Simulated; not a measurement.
**Structure relaxation of LiBiO**

All numbers below come from DFT PBE, scalar-relativistic, plane waves, PAW. Cutoff 420 eV, Γ-centred k mesh, Gaussian smearing, no spin polarisation in the final step.

A relaxed cell is given with its space group left out.

```
CELL_PARAMETERS angstrom
4.30035 0.00000 0.00000
0.00000 4.30035 0.00000
0.00000 0.00000 6.14329
ATOMIC_POSITIONS crystal
Li 0.50000 0.00000 0.58044
Li 0.00000 0.50000 0.41956
Bi 0.00000 0.00000 0.00000
Bi 0.50000 0.50000 0.00000
O 0.50000 0.00000 0.29085
O 0.00000 0.50000 0.70915
```

Formation energies are uncorrected and refer to the elements' standard structures at the same level (O₂ as a molecule).

(1) What space group does it have?

(2) What is its formation energy per atom?

(3) Is it a metal?

## Answers

(1) P4/nmm (No. 129). Conventional cell: a = 4.300 Å, c = 6.143 Å. Li is coordinated by 1 O at 1.78 Å; Bi is coordinated by 4 O at 2.80 Å, 4 Bi at 3.04 Å and 4 Li at 3.36 Å; O is coordinated by 1 Li at 1.78 Å.

(2) -0.49 eV/atom.

(3) Yes, bands cross the Fermi level on the 10×10×6 mesh.

The final run used a 10×10×6 mesh on its 6-atom cell and 0.10 eV smearing. For metals, differences of a few meV/atom aren't resolved. Spin–orbit coupling is left out. The cell came from a trial start, so LiBiO may not exist in this structure.

Cost: 3 runs of about 3.1 core-minutes in all, on Intel Xeon Platinum 8259CL (Skylake/Cascade Lake) (shared hosts).